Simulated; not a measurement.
# Si on Ti(0001): change of the work function

How does Si on the fcc site change the work function of Ti(0001) as the layer fills?

Program: an electronic-structure code. Level of theory: plane-wave DFT, PBE, built-in PAW, in the first sound run; inputs show where later runs differ. Results are calculated unless marked as measured.

**1. Starting point**

The cell holds 4 atoms: 4 Ti. Its edges and angles: a = 2.950 Å, b = 2.950 Å, c = 25.027 Å, α = 90.0°, β = 90.0°, γ = 60.0°. Vacuum lies along c.

**2. The clean slab**

The bare slab comes first, as the zero from which every change is counted. The two lowest layers are held at bulk places and the upper ones relax. The dipole correction removes the false field that a one-sided slab makes across the periodic vacuum, so each face gets a flat vacuum level of its own.

File input.yaml:

```yaml
crystal:
  lattice:
    - [2.95, 0.0, 0.0]
    - [1.475, 2.5547749412, 0.0]
    - [0.0, 0.0, 25.0269]
  atoms:
    - { symbol: Ti, position: [0.6666666667, 0.6666666667, 0.3596130564] }
    - { symbol: Ti, position: [0.0, 0.0, 0.4532043521] }
    - { symbol: Ti, position: [0.6666666667, 0.6666666667, 0.5467956479] }
    - { symbol: Ti, position: [0.0, 0.0, 0.6403869436] }
kpoints:
  mp_grid: { grid: [12, 12, 1] }
hamiltonian:
  xc: pbe
scf:
  occupations: { method: fermi_dirac, width: 0.1 }
  convergence: { dr2_threshold: 1.0e-08 }
efield:
  axis: 3
  dipole_correction: true
  ramp_position: 0.97
  ramp_width: 0.06
relax:
  f_tol: 0.02
  max_steps: 60
  constraints: [{ sites: [0, 1] }]
output:
  write_potential: true
  write_density: true
  volumetric_format: npy
```

Run with:

```sh
dft run input.yaml --threads 4 --pin off --max-ram 12288MiB --backend cpu --events-out ev --progress --plain --runs-dir out
```

Numbers of over 12 decimals in the logs are rounded to 6 here.

What it wrote:

```text
Engine: dft, aarch64-unknown-linux-gnu
Pseudopotentials: kind: paw
Pseudopotential: Ti, paw, valence charge 12, recommended cutoff 420 eV (normal), Ti.paw
Functional definition: PBE
  parameter kappa = 0.804
  parameter beta = 0.066725
  exchange = pbe_x(kappa = kappa, mu = beta*pi^2/3)
  correlation = pbe_c(beta = beta)
Crystal: 4 atoms, lattice volume = 188.617 Å³
Basis set: ecut = 420 eV, 3611 PW (Γ), exchange–correlation on 40×40×360 points (8 copies of the dense FFT grid, shifted against one another)
Bands: 29, of which v1, the nominal top of the filled ones, is band 24 counted from 1 (23 counted from 0)
Symmetry: 6 space group operations
k-points: 19 of 144 (time reversal used)
Non-local potential: Ti, projectors of the file, l = 0: 3, l = 1: 2, l = 2: 3, l = 3: 1
PAW form: soft (Blöchl's): semilocal exchange-correlation on the pseudo side does not see the compensation charge
PAW one-centre angular grid: Ti, 590 points (default); XC on 64 Gauss nodes
Initial density: superposition of atomic densities (neutral atoms: chi_scale 0, normalization atom), corrected by the library's trained network
Initial wavefunctions: pseudopotential atomic-orbital guess
Functional: x = pbe(κ = 0.804, μ = 0.219515), c = pbe(β = 0.066725)
SCF iter   1: F=—  HF=-9996.827743 eV  |F-HF|=—  |Δ(HF+E_count)|=         —  Δρ=6.22e-3  dr2=3.89e-1  ethr=1.77e-3  p=0.000 e·Å  D=5.72e-14 V/Å  ΔV_dip=-0.00 eV  dr2_dipole=9.47e-6  V_vac-E_F(+/−)=4.09/4.09 eV  ⟨swp⟩=7.0  Hψ=5629  notcnv=0
efield: sawtooth ramp at fractional position 0.9700 (set: `efield.ramp_position`, or a place that a band, a saddle search or an elastic batch's reference lends), width 0.0600; the density the first Hamiltonian is built on has a dipole p = 0.000 e·Å; the dipole correction subtracts the counter field D = 5.72e-14 V/Å, which shifts the + side's vacuum level by -0.00 eV against the − side's; the planar-averaged density in the ramp window peaks in size at 3.0e-5 e/Å³
automatic band count: the SCF goes on with 34 bands, as 29 were too few: the levels above may hold too much charge
preconditioner: auto → LDOS  [metal: Δε(μ)=0.033 eV  Ē_g=2.762 eV  σ=0.100 eV  W_gap=0.08  n_scr=16 (ndim 8)  ℏωp=10.8 eV  f_vac=0.550  D(μ)=8.41/eV (n_scr^D=88)  β→1.0]
SCF iter   2: F=—  HF=-9996.820566 eV  |F-HF|=—  |Δ(HF+E_count)|=   7.18e-3  Δρ=2.07e-3  dr2=1.66e-2  ethr=8.11e-4  p=-0.000 e·Å  D=-3.83e-5 V/Å  ΔV_dip=0.00 eV  dr2_dipole=2.48e-6  V_vac-E_F(+/−)=4.36/4.36 eV  ⟨swp⟩=1.9  Hψ=850  notcnv=0
SCF iter   3: F=—  HF=-9996.820324 eV  |F-HF|=—  |Δ(HF+E_count)|=   2.43e-4  Δρ=7.15e-4  dr2=2.59e-3  ethr=3.45e-5  p=-0.000 e·Å  D=-4.47e-5 V/Å  ΔV_dip=0.00 eV  dr2_dipole=9.85e-8  V_vac-E_F(+/−)=4.36/4.36 eV  ⟨swp⟩=2.1  Hψ=828  notcnv=0
SCF iter   4: F=—  HF=-9996.820197 eV  |F-HF|=—  |Δ(HF+E_count)|=   1.27e-4  Δρ=1.83e-4  dr2=7.43e-5  ethr=5.40e-6  p=-0.000 e·Å  D=-7.22e-6 V/Å  ΔV_dip=0.00 eV  dr2_dipole=6.13e-7  V_vac-E_F(+/−)=4.39/4.39 eV  ⟨swp⟩=2.0  Hψ=788  notcnv=0
SCF iter   5: F=—  HF=-9996.820294 eV  |F-HF|=—  |Δ(HF+E_count)|=   9.74e-5  Δρ=1.05e-4  dr2=4.27e-5  ethr=1.55e-7  p=-0.000 e·Å  D=-6.02e-6 V/Å  ΔV_dip=0.00 eV  dr2_dipole=2.14e-9  V_vac-E_F(+/−)=4.40/4.40 eV  ⟨swp⟩=3.4  Hψ=1271  notcnv=0
SCF iter   6: F=—  HF=-9996.820299 eV  |F-HF|=—  |Δ(HF+E_count)|=   5.17e-6  Δρ=3.45e-5  dr2=6.91e-6  ethr=8.90e-8  p=0.000 e·Å  D=5.34e-6 V/Å  ΔV_dip=-0.00 eV  dr2_dipole=4.49e-12  V_vac-E_F(+/−)=4.41/4.41 eV  ⟨swp⟩=2.2  Hψ=859  notcnv=0
SCF iter   7: F=—  HF=-9996.820326 eV  |F-HF|=—  |Δ(HF+E_count)|=   2.63e-5  Δρ=9.73e-6  dr2=2.31e-7  ethr=1.44e-8  p=0.000 e·Å  D=4.34e-6 V/Å  ΔV_dip=-0.00 eV  dr2_dipole=2.61e-10  V_vac-E_F(+/−)=4.41/4.41 eV  ⟨swp⟩=1.5  Hψ=670  notcnv=0
SCF iter   8: F=—  HF=-9996.820326 eV  |F-HF|=—  |Δ(HF+E_count)|=   3.11e-7  Δρ=4.96e-6  dr2=7.05e-8  ethr=4.82e-10  p=0.000 e·Å  D=3.41e-6 V/Å  ΔV_dip=-0.00 eV  dr2_dipole=1.15e-11  V_vac-E_F(+/−)=4.41/4.41 eV  ⟨swp⟩=3.0  Hψ=1249  notcnv=0
SCF iter   9: F=-9996.820326 eV  HF=-9996.820326 eV  |F-HF|=4.66e-9  |Δ(HF+E_count)|=   1.10e-8  Δρ=1.31e-6  dr2=3.16e-9  ethr=2.08e-11  p=0.000 e·Å  D=1.86e-6 V/Å  ΔV_dip=-0.00 eV  dr2_dipole=2.64e-11  V_vac-E_F(+/−)=4.41/4.41 eV  ⟨swp⟩=7.9  Hψ=4145  notcnv=0
SCF 1 converged in 9 iterations: F = -9996.820326 eV  dr2 = 3.16e-9
  greatest PAW one-centre occupation: 0.999 electrons in one spin orbital (limit 2), on the Ti atom at site 2 (counted from 0), in its partial waves of l = 0
relax step   1: F+E_penalty+E_count = -9996.82032589 eV  Δ(F+E_penalty+E_count) = +0.000e0 eV  max|allowed force component| = 6.136e-1 eV/Å  Δτ_max = 0.0000 Å  (9 SCF iters, accepted)
Bands: 34, of which v1, the nominal top of the filled ones, is band 24 counted from 1 (23 counted from 0)
Initial density: handed on by an earlier stage of this run
Initial wavefunctions: those handed on with the density
SCF iter   1: F=—  HF=-9997.020719 eV  |F-HF|=—  |Δ(HF+E_count)|=         —  Δρ=1.54e-2  dr2=3.23e0  ethr=3.10e-3  p=0.000 e·Å  D=6.90e-7 V/Å  ΔV_dip=-0.00 eV  dr2_dipole=2.03e-1  V_vac-E_F(+/−)=4.45/4.45 eV  ⟨swp⟩=4.8  Hψ=1854  notcnv=0
efield: sawtooth ramp at fractional position 0.9700 (set: `efield.ramp_position`, or a place that a band, a saddle search or an elastic batch's reference lends), width 0.0600; the density the first Hamiltonian is built on has a dipole p = 0.000 e·Å; the dipole correction subtracts the counter field D = 6.90e-7 V/Å, which shifts the + side's vacuum level by -0.00 eV against the − side's; the planar-averaged density in the ramp window peaks in size at 8.7e-6 e/Å³
preconditioner: auto → LDOS  [metal: Δε(μ)=0.006 eV  Ē_g=2.864 eV  σ=0.100 eV  W_gap=0.02  n_scr=16 (ndim 8)  ℏωp=10.8 eV  f_vac=0.560  D(μ)=7.32/eV (n_scr^D=62)  β→1.0]
SCF iter   2: F=—  HF=-9996.896701 eV  |F-HF|=—  |Δ(HF+E_count)|=   1.24e-1  Δρ=7.26e-3  dr2=5.18e-1  ethr=3.10e-3  p=0.018 e·Å  D=1.74e-2 V/Å  ΔV_dip=-0.44 eV  dr2_dipole=8.81e-2  V_vac-E_F(+/−)=4.00/4.43 eV  ⟨swp⟩=2.1  Hψ=1128  notcnv=0
SCF iter   3: F=—  HF=-9996.864918 eV  |F-HF|=—  |Δ(HF+E_count)|=   3.18e-2  Δρ=2.42e-3  dr2=6.44e-2  ethr=1.08e-3  p=0.007 e·Å  D=6.93e-3 V/Å  ΔV_dip=-0.17 eV  dr2_dipole=1.04e-2  V_vac-E_F(+/−)=4.26/4.43 eV  ⟨swp⟩=2.1  Hψ=988  notcnv=0
SCF iter   4: F=—  HF=-9996.859779 eV  |F-HF|=—  |Δ(HF+E_count)|=   5.14e-3  Δρ=9.85e-4  dr2=8.07e-3  ethr=1.34e-4  p=0.007 e·Å  D=6.69e-3 V/Å  ΔV_dip=-0.17 eV  dr2_dipole=2.47e-3  V_vac-E_F(+/−)=4.26/4.43 eV  ⟨swp⟩=2.1  Hψ=974  notcnv=0
SCF iter   5: F=—  HF=-9996.859571 eV  |F-HF|=—  |Δ(HF+E_count)|=   2.08e-4  Δρ=1.72e-4  dr2=9.56e-5  ethr=1.68e-5  p=0.006 e·Å  D=5.68e-3 V/Å  ΔV_dip=-0.14 eV  dr2_dipole=1.68e-5  V_vac-E_F(+/−)=4.29/4.43 eV  ⟨swp⟩=1.9  Hψ=759  notcnv=0
SCF iter   6: F=—  HF=-9996.859598 eV  |F-HF|=—  |Δ(HF+E_count)|=   2.75e-5  Δρ=9.00e-5  dr2=6.59e-5  ethr=1.99e-7  p=0.005 e·Å  D=5.13e-3 V/Å  ΔV_dip=-0.13 eV  dr2_dipole=5.10e-6  V_vac-E_F(+/−)=4.30/4.43 eV  ⟨swp⟩=2.3  Hψ=888  notcnv=0
SCF iter   7: F=—  HF=-9996.859606 eV  |F-HF|=—  |Δ(HF+E_count)|=   8.13e-6  Δρ=5.04e-5  dr2=8.15e-6  ethr=1.37e-7  p=0.005 e·Å  D=4.68e-3 V/Å  ΔV_dip=-0.12 eV  dr2_dipole=1.85e-6  V_vac-E_F(+/−)=4.31/4.43 eV  ⟨swp⟩=1.7  Hψ=678  notcnv=0
SCF iter   8: F=—  HF=-9996.859637 eV  |F-HF|=—  |Δ(HF+E_count)|=   3.11e-5  Δρ=1.65e-5  dr2=1.25e-6  ethr=1.70e-8  p=0.005 e·Å  D=4.37e-3 V/Å  ΔV_dip=-0.11 eV  dr2_dipole=3.61e-8  V_vac-E_F(+/−)=4.32/4.43 eV  ⟨swp⟩=2.5  Hψ=1020  notcnv=0
SCF iter   9: F=—  HF=-9996.859637 eV  |F-HF|=—  |Δ(HF+E_count)|=   1.30e-7  Δρ=6.35e-6  dr2=1.45e-7  ethr=2.60e-9  p=0.004 e·Å  D=4.27e-3 V/Å  ΔV_dip=-0.11 eV  dr2_dipole=6.59e-9  V_vac-E_F(+/−)=4.32/4.43 eV  ⟨swp⟩=2.1  Hψ=814  notcnv=0
SCF iter  10: F=—  HF=-9996.859637 eV  |F-HF|=—  |Δ(HF+E_count)|=   2.23e-8  Δρ=1.77e-6  dr2=1.75e-8  ethr=3.01e-10  p=0.004 e·Å  D=4.25e-3 V/Å  ΔV_dip=-0.11 eV  dr2_dipole=1.63e-9  V_vac-E_F(+/−)=4.32/4.43 eV  ⟨swp⟩=2.6  Hψ=940  notcnv=0
SCF iter  11: F=-9996.859637 eV  HF=-9996.859637 eV  |F-HF|=8.57e-10  |Δ(HF+E_count)|=   7.38e-9  Δρ=6.03e-7  dr2=2.44e-9  ethr=2.08e-11  p=0.004 e·Å  D=4.24e-3 V/Å  ΔV_dip=-0.11 eV  dr2_dipole=4.98e-10  V_vac-E_F(+/−)=4.32/4.43 eV  ⟨swp⟩=9.3  Hψ=3722  notcnv=0
SCF 2 converged in 11 iterations: F = -9996.859637 eV  dr2 = 2.44e-9
  greatest PAW one-centre occupation: 0.999 electrons in one spin orbital (limit 2), on the Ti atom at site 1 (counted from 0), in its partial waves of l = 0
relax step   2: F+E_penalty+E_count = -9996.85963747 eV  Δ(F+E_penalty+E_count) = -3.931e-2 eV  max|allowed force component| = 4.318e-1 eV/Å  Δτ_max = 0.1956 Å  (11 SCF iters, accepted)
iter 1 solved again at ethr=1.59e-3 eV; its pass at ethr=3.10e-3 eV (dr2=7.66e-1 eV) is discarded
SCF iter   1: F=—  HF=-9996.908496 eV  |F-HF|=—  |Δ(HF+E_count)|=         —  Δρ=7.69e-3  dr2=8.62e-1  ethr=1.59e-3  p=0.004 e·Å  D=4.24e-3 V/Å  ΔV_dip=-0.11 eV  dr2_dipole=4.10e-2  V_vac-E_F(+/−)=4.31/4.42 eV  ⟨swp⟩=1.0  Hψ=2302  notcnv=0
efield: sawtooth ramp at fractional position 0.9700 (set: `efield.ramp_position`, or a place that a band, a saddle search or an elastic batch's reference lends), width 0.0600; the density the first Hamiltonian is built on has a dipole p = 0.004 e·Å; the dipole correction subtracts the counter field D = 4.24e-3 V/Å, which shifts the + side's vacuum level by -0.11 eV against the − side's; the planar-averaged density in the ramp window peaks in size at 7.3e-6 e/Å³
preconditioner: auto → LDOS  [metal: Δε(μ)=0.012 eV  Ē_g=2.791 eV  σ=0.100 eV  W_gap=0.03  n_scr=16 (ndim 8)  ℏωp=10.8 eV  f_vac=0.555  D(μ)=7.84/eV (n_scr^D=74)  β→1.0]
SCF iter   2: F=—  HF=-9996.881424 eV  |F-HF|=—  |Δ(HF+E_count)|=   2.71e-2  Δρ=3.90e-3  dr2=1.36e-1  ethr=1.59e-3  p=-0.001 e·Å  D=-1.03e-3 V/Å  ΔV_dip=0.03 eV  dr2_dipole=2.98e-5  V_vac-E_F(+/−)=4.46/4.44 eV  ⟨swp⟩=2.1  Hψ=803  notcnv=0
SCF iter   3: F=—  HF=-9996.876836 eV  |F-HF|=—  |Δ(HF+E_count)|=   4.59e-3  Δρ=1.02e-3  dr2=7.96e-3  ethr=2.84e-4  p=0.001 e·Å  D=1.33e-3 V/Å  ΔV_dip=-0.03 eV  dr2_dipole=4.47e-4  V_vac-E_F(+/−)=4.39/4.43 eV  ⟨swp⟩=2.0  Hψ=893  notcnv=0
SCF iter   4: F=—  HF=-9996.876294 eV  |F-HF|=—  |Δ(HF+E_count)|=   5.42e-4  Δρ=2.15e-4  dr2=1.88e-4  ethr=1.66e-5  p=0.001 e·Å  D=1.32e-3 V/Å  ΔV_dip=-0.03 eV  dr2_dipole=4.33e-5  V_vac-E_F(+/−)=4.39/4.43 eV  ⟨swp⟩=2.0  Hψ=779  notcnv=0
SCF iter   5: F=—  HF=-9996.876314 eV  |F-HF|=—  |Δ(HF+E_count)|=   2.03e-5  Δρ=8.59e-5  dr2=4.19e-5  ethr=3.92e-7  p=0.002 e·Å  D=1.54e-3 V/Å  ΔV_dip=-0.04 eV  dr2_dipole=6.00e-6  V_vac-E_F(+/−)=4.39/4.42 eV  ⟨swp⟩=2.3  Hψ=962  notcnv=0
SCF iter   6: F=—  HF=-9996.876353 eV  |F-HF|=—  |Δ(HF+E_count)|=   3.85e-5  Δρ=3.19e-5  dr2=6.27e-6  ethr=8.73e-8  p=0.002 e·Å  D=1.75e-3 V/Å  ΔV_dip=-0.04 eV  dr2_dipole=2.46e-7  V_vac-E_F(+/−)=4.38/4.42 eV  ⟨swp⟩=2.0  Hψ=789  notcnv=0
SCF iter   7: F=—  HF=-9996.876383 eV  |F-HF|=—  |Δ(HF+E_count)|=   3.04e-5  Δρ=1.32e-5  dr2=9.85e-7  ethr=1.31e-8  p=0.002 e·Å  D=1.88e-3 V/Å  ΔV_dip=-0.05 eV  dr2_dipole=1.33e-7  V_vac-E_F(+/−)=4.38/4.42 eV  ⟨swp⟩=2.1  Hψ=797  notcnv=0
SCF iter   8: F=—  HF=-9996.876384 eV  |F-HF|=—  |Δ(HF+E_count)|=   1.86e-7  Δρ=5.15e-6  dr2=2.26e-7  ethr=2.05e-9  p=0.002 e·Å  D=1.96e-3 V/Å  ΔV_dip=-0.05 eV  dr2_dipole=1.79e-8  V_vac-E_F(+/−)=4.37/4.42 eV  ⟨swp⟩=2.1  Hψ=829  notcnv=0
SCF iter   9: F=-9996.876384 eV  HF=-9996.876384 eV  |F-HF|=5.95e-9  |Δ(HF+E_count)|=   1.34e-8  Δρ=1.63e-6  dr2=7.68e-9  ethr=2.08e-11  p=0.002 e·Å  D=1.99e-3 V/Å  ΔV_dip=-0.05 eV  dr2_dipole=3.83e-10  V_vac-E_F(+/−)=4.37/4.42 eV  ⟨swp⟩=8.6  Hψ=4536  notcnv=0
SCF 3 converged in 9 iterations: F = -9996.876384 eV  dr2 = 7.68e-9
relax step   3: F+E_penalty+E_count = -9996.87638356 eV  Δ(F+E_penalty+E_count) = -1.675e-2 eV  max|allowed force component| = 1.190e-2 eV/Å  Δτ_max = 0.0899 Å  (9 SCF iters, accepted)
NSCF: frozen V_eff on 19 k-points
the band table was solved once a step of the walk had ended and its energy, with any forces and stress, was formed, with the checks that follow a solve (2893 applications of the Hamiltonian). They found nothing against the state; the energy, forces and stress were not computed again (output.eigenvalues in the input reference)
WARN: The input density's exchange-correlation potential varies sharply where the density is thin. Do not read a vacuum level from v_tot or v_xc, or from such a field of the output density. On a cell that repeats whose density bears no net charge and no dipole along the vacuum's axis use v_es (v_loc + v_h of the components); under efield.dipole_correction with no amplitude use v_es + v_field, which holds any external [...]
SCF converged after 9 iterations
Free energy (F): -9996.876384 eV
Harris-Foulkes:  -9996.876384 eV  (|F-HF|=5.95e-9)
Internal energy: -9996.623465 eV  (E = F + TS)
E sigma→0 (E₀):  -9996.749924 eV
Entropy (-TS):   -0.252919 eV (-63.230 meV/atom)
Fermi energy:    2.290332 eV
Dipole field:    D = 0.002018 V/Å  (p = 0.002104 e·Å, saw-weighted, corrected)
Work function:   Φ+ = 4.3729 eV   Φ− = 4.4234 eV
Levels:          The Fermi level and band energies are counted from a zero that moves with the ramp; work functions are not
--- Per-component energies (eV) ---
  E_band       = -1160.708086
  E_kinetic    = 1085.706683
  E_local      = -50168.131695  (includes V_loc(G=0)·N_el)
  E_nonlocal   = 34.277157
  E_hartree    = 24527.751569
  E_xc         = -386.964372
  E_vxc        = -483.802244  (∫ρ·V_xc dr)
  E_paw        = -4190.770097  (= ΣΔE_a)
  E_vpaw       = -684.249600  (= ΣTr[D̂ρ^β])
  E_aug_tail   = 0.000492  (compensation charges beyond the density's cutoff)
  E_efield     = 0.000002  (sawtooth field / dipole correction)
  E_vefield    = 0.000915  (∫n·V_field dr)
  E_ewald      = 19101.506797
  E_smearing   = -0.252919  (= −TS)
  E_closure    = -0.000000  (closes the sum)
  Σ components = -9996.876384   (vs F -9996.876384, Δ=0.00e0)
--- Forces (eV/Å), atoms counted from 1 ---
  atom   1  Ti     0.00000000     0.00000000     0.60717096
  atom   2  Ti     0.00000000    -0.00000000    -0.58698495
  atom   3  Ti     0.00000000     0.00000000    -0.00824482
  atom   4  Ti    -0.00000000    -0.00000000    -0.01190260
  max |Σ_I F_I| component: 3.86e-5 eV/Å
--- Band table (eV; the first three rows and the last of 19) ---
  k-point 0: bands = [... 20 lower, 2.0512, 2.2819, 2.7160, 2.7943, 2.9364, 2.9364, 3.0094, 3.0094, ... 6 higher]
  k-point 1: bands = [... 20 lower, 1.9894, 2.2496, 2.5399, 2.6448, 2.8456, 2.9373, 3.0405, 3.0898, ... 6 higher]
  k-point 2: bands = [... 20 lower, 1.7486, 2.0197, 2.1514, 2.4575, 2.5617, 2.7274, 3.0024, 3.2370, ... 6 higher]
  k-point 18: bands = [... 20 lower, 1.1279, 1.5089, 1.5929, 2.2386, 2.2466, 2.3803, 2.4174, 2.5706, ... 6 higher]
--- Relaxed structure (3 steps of the walk, 3 accepted, 0 SCFs on fresh bases) ---
  F+E_penalty+E_count = -9996.87638356 eV   max|allowed force component| = 1.190e-2 eV/Å
  atoms:
    - { symbol: Ti, position: [0.666667, 0.666667, 0.3596130564] }
    - { symbol: Ti, position: [0.0, 0.0, 0.4532043521] }
    - { symbol: Ti, position: [0.666667, 0.666667, 0.549513] }
    - { symbol: Ti, position: [0, 0, 0.636167] }
```

Run time: 10 s. Hardware: 4 threads of Arm Neoverse V1, shared host; peak memory 0.51 GiB.

Relaxation path:

| step | energy less that of the first step (eV) | largest force component (eV/Å) |
| --- | --- | --- |
| 1 | 0.0000 | 0.6136 |
| 2 | -0.0393 | 0.4318 |
| 3 | -0.0561 | 0.0119 |

The run keeps the 6 symmetry operations that it works with, so distortions that break them were not tested.

The atoms that moved most (Å):

| atom | dx | dy | dz | length |
| --- | --- | --- | --- | --- |
| Ti4 | 0.000 | 0.000 | -0.106 | 0.106 |
| Ti3 | 0.000 | 0.000 | 0.068 | 0.068 |

Final coordinates:

```cif
data_structure
_symmetry_space_group_name_H-M 'P 1'
_symmetry_Int_Tables_number 1
_cell_length_a 2.9500
_cell_length_b 2.9500
_cell_length_c 25.0269
_cell_angle_alpha 90.000
_cell_angle_beta 90.000
_cell_angle_gamma 60.000
_cell_volume 188.62
loop_
_atom_site_label
_atom_site_type_symbol
_atom_site_fract_x
_atom_site_fract_y
_atom_site_fract_z
_atom_site_occupancy
Ti1 Ti 0.66667 0.66667 0.35961 1
Ti2 Ti 0.00000 0.00000 0.45320 1
Ti3 Ti 0.66667 0.66667 0.54951 1
Ti4 Ti 0.00000 0.00000 0.63617 1
```

This step gave:

```
energy at zero smearing        : -9996.7499 eV
work function, upper face      : 4.373 eV
work function, lower face      : 4.423 eV
dipole along the normal        : 0.002104 e·Å
step between the vacuum levels : -0.05051 eV
```

Running mean over 2.342 Å of the planar mean; the ramp of the sawtooth is left out. Electron's electrostatic potential energy less the Fermi level against z:

| z (Å) | electron's electrostatic potential energy less the Fermi level (eV) |
| --- | --- |
| 3.5 | 4.42 |
| 4.0 | 4.42 |
| 4.5 | 4.42 |
| 5.0 | 4.40 |
| 5.5 | 4.36 |
| 6.0 | 4.24 |
| 6.5 | 3.89 |
| 7.0 | 2.89 |
| 7.5 | 0.393 |
| 8.0 | -3.13 |
| 8.5 | -5.88 |
| 9.0 | -6.74 |
| 9.5 | -6.71 |
| 10.0 | -6.59 |
| 10.5 | -6.56 |
| 11.0 | -6.58 |
| 11.5 | -6.56 |
| 12.0 | -6.38 |
| 12.5 | -6.24 |
| 13.0 | -6.32 |
| 13.5 | -6.57 |
| 14.0 | -6.94 |
| 14.5 | -7.53 |
| 15.0 | -7.68 |
| 15.5 | -7.32 |
| 16.0 | -6.81 |
| 16.5 | -5.57 |
| 17.0 | -2.61 |
| 17.5 | 0.849 |
| 18.0 | 3.07 |
| 18.5 | 3.92 |
| 19.0 | 4.22 |
| 19.5 | 4.32 |
| 20.0 | 4.36 |
| 20.5 | 4.37 |
| 21.0 | 4.37 |
| 21.5 | 4.37 |

The relaxation took 3 steps and lowered the energy by 0.056 eV; the largest force on the free atoms ends at 0.012 eV/Å.

The work function of the upper face is 4.37 eV.

[end of part 1 of 5]

[Logs are printed without paths, hosts, clocks, repeated set-up lines and the standing remarks that a program may print on its own settings, such as how far it seeks lower states.]

[Hosts, paths, dates, database ids (printed as entryN), source tags and the programs' standing remarks are cut or masked in the printed files.]

[Maps of the electrostatic potential energy from the program leave out the sawtooth potential of an applied field or a dipole correction, so their vacuum need not be flat; planar profiles and work functions include it.]
